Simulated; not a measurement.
Two states of CoRuO₄

```
Co Ru O
1.0
     4.67203    0.00000    0.00000
     0.00000    5.57523    0.00000
    -0.09621    0.00000    4.83491
Co Ru O
2 2 8
Direct
  0.50000 0.68490 0.25000
  0.50000 0.31510 0.75000
  0.00000 0.18000 0.25000
  0.00000 0.82000 0.75000
  0.21100 0.10200 0.94100
  0.78900 0.10200 0.55900
  0.78900 0.89800 0.05900
  0.21100 0.89800 0.44100
  0.25000 0.37500 0.39200
  0.75000 0.37500 0.10800
  0.75000 0.62500 0.60800
  0.25000 0.62500 0.89200
```

Level: PBE, with U_eff = 4.07 eV on Co d (all-electron-ortho-atomic projectors); 420 eV; 4×3×4 Γ-centred mesh; gaussian occupations (width 0.0121 eV); the program, fixed geometry. The cell carries a charge of -1 e on a uniform background.

State A: Co1 up, Co2 down, Ru3 up, Ru4 down (collinear spin). State B: Co1 up, Co2 up, Ru3 down, Ru4 down (collinear spin).

Question: Which state is lower, and how do they differ?

Answer: State B is lower by 3.0 meV an atom at zero smearing. So small a gap isn't resolved on this mesh where a state is a metal.

```tsv
state	free energy (meV/atom)	largest moment in a small sphere (μB)	net moment (μB/cell)	gap on mesh (eV)	pressure (GPa)	largest force (eV/Å)
A	2.9	2.47	0.00	metal	n/a	4.91
B	0.0	2.42	1.92	metal	n/a	4.56
```

Origin: a known structure type with other elements, at an estimated volume, so it need not be a known compound. Caveats: another magnetic order, which this cell may not hold, can open a gap; the k mesh is coarse if the cell is a metal; atoms or cell far from equilibrium; charged cell with a uniform background.

Timing: of two timed runs behind this (inputs of 12 atoms), the shorter needed 2 min of wall time and the longer 3.4 min, on 2 threads (processor not recorded). The program was a development build.
